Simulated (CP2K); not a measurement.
**TaP under changes of volume**

One of the cells (18.262 Å³/atom); the others are scaled copies at fixed shape and fractional positions:

```
Ta P
1.0
     2.91870    0.00000    0.00000
    -1.45935    2.52767    0.00000
     0.00000    0.00000    4.95067
Ta P
1 1
Direct
  0.00000 0.00000 0.50000
  0.00000 0.00000 0.00000
```

The cell was built by a generator and needn't be a form met in nature.

* Program: CP2K 2026.2
* Functional: PBE
* Potentials or basis: POTENTIAL_UZH Ta GTH-PBE-q13, P GTH-PBE-q5; TZVP-MOLOPT-PBE-GTH basis
* Density cutoff: 6123 eV
* k mesh: 10 × 10 × 6
* Occupations: fermi-dirac, width 0.05 eV
* Spin: no spin polarisation

```tsv
volume (Å³/atom)	energy over the lowest point (meV/atom)	pressure (GPa)
17.166	?	?
17.531	9.67	5.2
17.897	1.47	2.1
18.262	0.00	-0.7
18.627	4.60	-3.2
18.992	14.69	-5.5
19.358	29.74	-7.6
```

What does the run at 17.166 Å³/atom give?

Energy over the lowest point 25.30 meV/atom; pressure 8.6 GPa.

Worked out: A Birch-Murnaghan fit of order 3 (a polynomial in V^(-2/3)) to the other rows has its minimum at 18.16 Å³/atom with B0 = V·E''(V) = 136 GPa and B' = 4.1 at fixed shape and positions, which overstates the stiffness. It gives 25.32 meV/atom at 17.166 Å³/atom, against the run's 25.30, and -dE/dV = 8.6 GPa, against 8.6.

Energies are extrapolated to zero smearing.

Caveats: the basis of atomic orbitals isn't converged, which shifts pressures, moduli and gaps.

Timing: 7 timed runs behind this (PBE single point; inputs of 2 atoms) took 63 to 81 s of wall time each (median 75 s), on one thread of Arm Neoverse V2. Launch command: `OMP_NUM_THREADS=1 cp2k.psmp -i tap_eos.inp -o tap_eos.out`. The hosts were shared, so the times are rough.
